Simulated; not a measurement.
**RaF2 (CdI2 type): a single-point run**

The task is a single-point run on RaF2 (CdI2 type). The structure is shown as the input types it.

Computed with an electronic-structure code (DFT PBE, scalar-relativistic, plane waves, PAW, unless a step's input says otherwise).

8 further runs of the same task are left out: 1 that didn't finish, 7 set aside as unsound or not needed.

### Step 1. The system as given

The structure is trigonal, space group P-3m1 (No. 164). The conventional cell has a = 4.357 Å, b = 4.357 Å, c = 6.521 Å, α = 90.00°, β = 90.00°, γ = 120.00°. Ra (site symmetry -3m) has 6 F at 2.70 Å as nearest neighbours. F (site symmetry 3m) is surrounded by 3 Ra at 2.70 Å.

Coordinates:

```xyz
3
Lattice="4.3572 0.0000 0.0000 -2.1786 3.7734 0.0000 0.0000 0.0000 6.5211" Properties=species:S:1:pos:R:3 pbc="T T T"
Ra    0.0000    0.0000    0.0000
F     0.0000    2.5156    0.9837
F     2.1786    1.2578    5.5374
```

### Step 2. The run

input.yaml reads:

```yaml
crystal:
  lattice:
    - [4.357192991698, -2.886749472676e-11, 0.0]
    - [-2.178596495824, 3.773439820016, 0.0]
    - [0.0, 0.0, 6.5211048177]
  atoms:
    - { symbol: Ra, position: [0.0, 0.0, 0.0] }
    - { symbol: F, position: [0.3333333333333, 0.6666666666667, 0.1508430814] }
    - { symbol: F, position: [0.6666666666667, 0.3333333333333, 0.8491569186] }
basis:
  ecutwfc: 600
  ecutrho_ratio: 5
kpoints:
  mp_grid: { grid: [1, 1, 1] }
hamiltonian:
  xc: pbe
scf:
  occupations: { method: gaussian, width: 0.05 }
  max_iter: 50
output:
  forces: true
  stress: true
```

Run with:

```sh
$ dft run input.yaml --threads 2 --pin off --max-ram 3072MiB --backend cpu --events-out ev --progress --plain --runs-dir out
```

What happens when this is run?

The program finished normally. Convergence says nothing about whether the input makes sense.

The suspect setting: kpoints.mp_grid.grid is [1, 1, 1]. The zone is sampled at a single point, which suits only large cells or molecules.

Run again and compare: set kpoints.mp_grid.grid to [6, 6, 4].

Run times: of two timed runs behind this (inputs of 3 atoms), the shorter took 1.5 s of wall time and the longer 39 s, on 2 threads of Arm Neoverse N1. Among them: PBE single point, 39 s. The hosts were shared, so the times are rough. The program was a development build.
